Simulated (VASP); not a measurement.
# CoP: equation of state with PBE

CoP:

```
CELL_PARAMETERS angstrom
0.00000 2.31079 2.31079
2.31079 0.00000 2.31079
2.31079 2.31079 0.00000
ATOMIC_POSITIONS crystal
Co 0.50000 0.50000 0.50000
P 0.00000 0.00000 0.00000
```

The cell was built by a generator and needn't be a form met in nature.

```yaml
Program: VASP 6.6.1
Task: equation of state
Functional: PBE
Potentials_or_basis: VASP PAW PBE potentials, release 64 (Co, P)
Cutoff: 520 eV
k_mesh: 10 × 10 × 10
Occupations: fermi-dirac, width 0.05 eV
Spin: collinear spin, ferromagnetic start
Starting_moments: "[2.0, 0.0] μB"
```

The equilibrium volume is 12.33 Å³/atom and the bulk modulus is 172 GPa. The pressure derivative of the bulk modulus is 4.6.

Energy against volume, from the lowest point:
```csv
volume (Å³/atom),energy (meV/atom)
11.599,26.26
11.845,11.11
12.092,2.59
12.339,0.00
12.586,2.70
12.833,10.13
13.079,21.79
```

All runs of the series together: 3.4 min on 1 thread of AMD EPYC 9R45 96-Core Processor (Zen 5) (shared host).
